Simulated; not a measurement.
**PbF2 (fluorite): a single-point run**

Aim: a sound single-point run of PbF2 (fluorite). The structure is shown as the input types it.

Program: an electronic-structure code. Level of theory: Kohn-Sham DFT, with the functional, basis and potentials that each input names (as first typed). These are calculated values, not measurements.

1 further run of the same task is left out (set aside as unsound or not needed).

### 1 The starting structure

Symmetry: Fm-3m, No. 225, cubic system. The conventional cell has a = 6.001 Å, b = 6.001 Å, c = 6.001 Å, α = 90.00°, β = 90.00°, γ = 90.00°. Around Pb (site symmetry m-3m) lie 8 F at 2.60 Å. F (site symmetry -43m) has 4 Pb at 2.60 Å as nearest neighbours.

As a file:

```
CELL_PARAMETERS angstrom
0.00000 3.00036 3.00036
3.00036 0.00000 3.00036
3.00036 3.00036 0.00000
ATOMIC_POSITIONS crystal
Pb 0.00000 0.00000 0.00000
F 0.25000 0.25000 0.25000
F 0.75000 0.75000 0.75000
```

### 2 The run

input.yaml reads:

```yaml
crystal:
  lattice:
    - [0.0, 3.0003645022, 3.0003645022]
    - [3.0003645022, 0.0, 3.0003645022]
    - [3.0003645022, 3.0003645022, 0.0]
  atoms:
    - { symbol: Pb, position: [0.0, 0.0, 0.0] }
    - { symbol: F, position: [0.25, 0.25, 0.25] }
    - { symbol: F, position: [0.75, 0.75, 0.75] }
basis:
  ecutwfc: 420
  ecutrho_ratio: 4
kpoints:
  mp_grid: { grid: [10, 10, 10] }
hamiltonian:
  xc: pbe
  hubbard: { sites: [{ species: Pb, l: p, u_eff: 40.0 }] }
scf:
  occupations: { method: gaussian, width: 0.05 }
  max_iter: 80
output:
  forces: true
  stress: true
```

On the command line:

```console
> dft run input.yaml --threads 4 --pin off --max-ram 7168MiB --backend cpu --events-out ev --progress --plain --runs-dir out
```

Q: Will this input give a usable result? If not, why, and what should change?

The run converged and reported no error. It gives a pressure of 25 GPa, which is large; a structure far from rest gives such values too, whatever the setting.

In the input, hamiltonian.hubbard.sites is [{species: Pb, l: p, u_eff: 40.0}]. A U of this value distorts the shell's occupations and the levels near the Fermi energy.

The test: delete hamiltonian.hubbard.sites.
